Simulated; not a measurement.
input.yaml

```yaml
crystal:
  lattice:
    - [-1.7531775332, 1.7531775332, 1.7531775332]
    - [1.7531775332, -1.7531775332, 1.7531775332]
    - [1.7531775332, 1.7531775332, -1.7531775332]
  atoms:
    - { symbol: Cd, position: [0.0, 0.0, 0.0] }
hamiltonian:
  xc: revpbe
  pseudopotentials:
    kind: paw
    paw:
      Cd: "pseudopotentials/Cd.paw"
basis:
  ecutwfc: 420
  fft_grid_basis: typed
kpoints:
  mp_grid: { grid: [14, 14, 14], shift: [0, 0, 0] }
magnetization:
  spin_polarized: false
scf:
  occupations: { method: fermi_dirac, width: 0.1 }
  lower_state_search: "off"
output:
  stress: true
```

Terminal output

```
Engine: dft, aarch64-unknown-linux-gnu
Pseudopotentials: kind: paw
Pseudopotential: Cd, paw, valence charge 20, recommended cutoff 420 eV (normal) 
Functional definition: revPBE
  parameter kappa = 1.245
  parameter beta = 0.06672455060314922
  exchange = pbe_x(kappa = kappa, mu = beta*pi^2/3)
  correlation = pbe_c(beta = beta)
Crystal: 1 atoms, lattice volume = 21.554 Å³
Basis set: ecut = 420 eV, 429 PW (Γ)
Bands: 14, of which v1, the nominal top of the filled ones, is band 10 counted from 1 (9 counted from 0)
Symmetry: 48 space group operations
Space group: Im-3m (ITA 229), of the structure as read, at distance tolerance 2.8e-5 Å
k-points: 104 of 2744
Non-local potential: Cd, projectors of the file, l = 0: 3, l = 1: 2, l = 2: 2, l = 3: 1
PAW form: soft (Blöchl's): semilocal exchange-correlation on the pseudo side does not see the compensation charge
PAW frozen core: Cd, regenerated for the run's functional, and the local potential with it (the file was generated under x = pbe(κ = 0.804, μ = 0.2195149727645171), c = pbe(β = 0.06672455060314922))
PAW one-centre angular grid: Cd, 590 points (default); XC on 64 Gauss nodes
Initial density: superposition of atomic densities (neutral atoms: chi_scale 0, normalization atom), corrected by the library's trained network
Initial wavefunctions: pseudopotential atomic-orbital guess
Functional: x = revpbe(κ = 1.245, μ = 0.2195149727645171), c = pbe(β = 0.06672455060314922)
SCF iter   1: F=—  HF=-8260.224586 eV  |F-HF|=—  |Δ(HF+E_count)|=         —  Δρ=3.32e-3  dr2=1.87e-3  ethr=1.77e-3  ⟨swp⟩=5.0  Hψ=7302  notcnv=0
SCF iter   2: F=—  HF=-8260.224187 eV  |F-HF|=—  |Δ(HF+E_count)|=   4.00e-4  Δρ=1.11e-3  dr2=2.18e-4  ethr=9.36e-6  ⟨swp⟩=2.2  Hψ=3057  notcnv=0
SCF iter   3: F=—  HF=-8260.224146 eV  |F-HF|=—  |Δ(HF+E_count)|=   4.10e-5  Δρ=3.52e-4  dr2=1.27e-5  ethr=1.09e-6  ⟨swp⟩=2.2  Hψ=2031  notcnv=0
SCF iter   4: F=—  HF=-8260.224145 eV  |F-HF|=—  |Δ(HF+E_count)|=   1.83e-7  Δρ=4.46e-5  dr2=2.09e-7  ethr=6.33e-8  ⟨swp⟩=2.6  Hψ=2290  notcnv=0
iter 5 did not close the SCF: its close was put off for the readings that it lacked (scf_convergence_deferred on its scf_iter line)
SCF iter   5: F=-8260.224146 eV  HF=-8260.224146 eV  |F-HF|=8.67e-9  |Δ(HF+E_count)|=   1.84e-7  Δρ=7.93e-6  dr2=8.23e-9  ethr=1.04e-9  ⟨swp⟩=2.8  Hψ=2333  notcnv=0
SCF iter   6: F=-8260.224146 eV  HF=-8260.224146 eV  |F-HF|=9.64e-11  |Δ(HF+E_count)|=   9.39e-9  Δρ=1.82e-6  dr2=3.80e-10  ethr=4.12e-11  ⟨swp⟩=1.9  Hψ=4051  notcnv=0
SCF 1 converged in 6 iterations: F = -8260.224146 eV  dr2 = 3.80e-10
SCF converged after 6 iterations
Free energy (F): -8260.224146 eV
Harris-Foulkes:  -8260.224146 eV  (|F-HF|=9.64e-11)
Internal energy: -8260.210415 eV  (E = F + TS)
E sigma→0 (E₀):  -8260.217280 eV
Entropy (-TS):   -0.013731 eV (-13.731 meV/atom)
Fermi energy:    14.882039 eV
--- Per-component energies (eV) ---
  E_band       = -391.454577
  E_kinetic    = 505.138035
  E_local      = -2916.795957  (includes V_loc(G=0)·N_el)
  E_nonlocal   = 31.328665
  E_hartree    = 1374.697539
  E_xc         = -177.504417
  E_vxc        = -222.373174  (∫ρ·V_xc dr)
  E_paw        = -4087.925651  (= ΣΔE_a)
  E_vpaw       = -538.146754  (= ΣTr[D̂ρ^β])
  E_aug_tail   = 0.000014  (compensation charges beyond the density's cutoff)
  E_ewald      = -2989.068163
  E_core_change = -0.080480  (= ΣΔE_core)
  E_smearing   = -0.013731  (= −TS)
  E_closure    = -0.000000  (closes the sum)
  Σ components = -8260.224146   (vs F -8260.224146, Δ=0.00e0)
--- Stress (GPa, compression-positive) ---
        5.739416      -0.000000      -0.000000
        0.000000       5.739416      -0.000000
        0.000000      -0.000000       5.739416
  P = ⅓ Tr σ = 5.7394 GPa (57.394 kbar)
```

The revPBE equation of state behind this took 1.6 s (wall time) on 2 threads (processor not recorded). The program was a development build.
